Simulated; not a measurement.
Zincblende LaAs, relaxed with r2SCAN in a plane-wave code: it is cubic, F-43m (No. 216); conventional cell a = 6.800 Å, 39.31 Å³ an atom. La is surrounded by 4 As at 2.94 Å; As is surrounded by 4 La at 2.94 Å. The primitive cell holds 2 atoms in 78.62 Å³. Values at 0 K without nuclear motion; no magnetic order is allowed, and the phase may be a hypothetical one.

Computed values: PBE gives a gap of 1.44 eV and PBE0 (25 % exact exchange) 2.66 eV; one over PBE's mean ε∞ is 0.122. HSE06+SOC (4×4×4) gives a least gap of 1.91 eV, direct. r2SCAN's ε∞ is 7.37. On the PBEsol cell (Ω = 75.81 Å³ for two atoms) PBEsol gives ω_TO = 168.5 cm⁻¹, Z* = ±3.131 and ε∞ = 8.580.

Question: What is the density?

Answer: The cell holds 1 La, 1 As: M = 1×138.905 + 1×74.922 = 213.83 u in V = 78.62 Å³. ρ = 1.66054 × M/V = 1.66054 × 213.83/78.62 = 4.516 g/cm³, for the static r2SCAN lattice.

Question: Taking the gap as linear in the share of unscreened exchange, estimate the gap of the hybrid whose share is 1/ε∞.

Answer: The slope is (2.66 − 1.44)/0.25 = 4.88 eV per unit share, so E_g ≈ 1.44 + 4.88 × 0.122 = 2.04 eV. The run with that share gives 2.02 eV (4×4×4 mesh), -0.02 eV from the straight line.

Question: At what wavelength does absorption set in by HSE06+SOC, excitons left aside?

Answer: λ = 1239.84 eV nm/E: 649 nm for the least gap. The direct edge lies in the visible range.

Question: What refractive index and reflectivity at normal incidence follow, below the gap and above the phonons?

Answer: n = √7.37 = 2.715; R = ((n − 1)/(n + 1))² = (1.715/3.715)² = 21.3 % a face.

Question: Work out the longitudinal frequency.

Answer: ω_LO² − ω_TO² = 4π Z*² e²/(ε∞ μ Ω), with μ = 138.91×74.92/213.83 = 48.670 u and e² = 14.400 eV Å; √(eV/(u Å²)) is 521.47 cm⁻¹. That gives 1.52e+04 cm⁻², so ω_LO = √(168.5² + 1.52e+04) = 208.9 cm⁻¹; the program prints 208.9.

Question: What static dielectric constant follows from Lyddane-Sachs-Teller, and how strong is the polar coupling 1/ε∞ − 1/ε⁰?

Answer: ε⁰ = ε∞ (ω_LO/ω_TO)² = 8.580 × (208.9/168.5)² = 13.18 (the run: 13.19). 1/ε∞ − 1/ε⁰ = 0.1166 − 0.0758 = 0.0407, the factor that enters the Fröhlich constant.

Only the levels marked +SOC include spin-orbit coupling.

The meshes of the hybrids are coarse, so their gaps aren't converged to the digits shown.

Run times: 11 timed runs behind this took 2.2 s to 4.4 min of wall time each (median 30 s), on 2 threads of Arm Neoverse V1. Of these: PBE band structure (2 atoms), 3.4 s; PBEsol relaxation (2 atoms), 6.5 s; PBE relaxation (2 atoms), 11 s; r2SCAN relaxation (2 atoms), 11 s; PBEsol phonon run, 35 s; PBE0 single point (2 atoms), 50 s. Launch command: `dft run input.yaml --threads 2 --pin off --max-ram 2211MiB --backend cpu --events-out ev --progress --plain --runs-dir out`. The times give a sense of scale, and aren't a controlled comparison. The hosts were shared with other jobs. The program was a development build.
